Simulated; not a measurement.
**CsTaS2: reading a single point**

```yaml
crystal:
  lattice:
    - [1.87372, 3.24538, 0.00000]
    - [-1.87372, 3.24538, 0.00000]
    - [0.00000, -2.16358, 7.84731]
  atoms:
    - { symbol: Ta, position: [0.00000, 0.00000, 0.00000] }
    - { symbol: S, position: [0.61000, 0.61000, 0.83000] }
    - { symbol: Cs, position: [0.83000, 0.83000, 0.49000] }
    - { symbol: S, position: [0.40000, 0.40000, 0.20000] }
```

Single point with PBE, no spin polarisation. Cutoff 420 eV, PAW datasets, 10×10×10 Γ-centred k mesh, fermi-dirac filling (width 0.1 eV).

**Question.** Is the cell too large or too small?

**Answer.** The pressure is -2.5 GPa (compression positive), so with the atoms held at these fractions the cell would first shrink; the forces are large, so a full relaxation may end otherwise. The principal stresses -3.7, -3.7, -0.1 GPa differ, so its shape would change too.

**Question.** What happens at the Fermi level?

**Answer.** It is a metal, with about 1.6 states/eV a cell as the mean within 0.25 eV of the Fermi level, mostly Ta d (80 %) and S p (12 %).

**Question.** Where is the largest force?

**Answer.** The largest is on S4: 2.01 eV/Å, components (0.00, 0.00, -2.01). It makes 54° with the line to a nearest neighbour, Ta1 at 2.67 Å.

**Question.** What do density and ELF say about some of the short contacts?

**Answer.** Ta–S at 2.54 Å: least valence density 0.44 e/Å³ and ELF 0.28 there. Cs–S at 3.14 Å: least valence density 0.16 e/Å³ and ELF 0.12 there. These are pseudo-fields; inside the PAW spheres they differ from the all-electron ones.

Origin: a known structure type with other elements, at an estimated volume, so it need not be a known compound. Caveats: many states at the Fermi level without spin polarisation, so a magnetic state may lie lower; atoms or cell far from equilibrium.

Timing: the run behind this (4 atoms in its input) took 58 s of wall time on one thread (processor not recorded). The program was a development build.
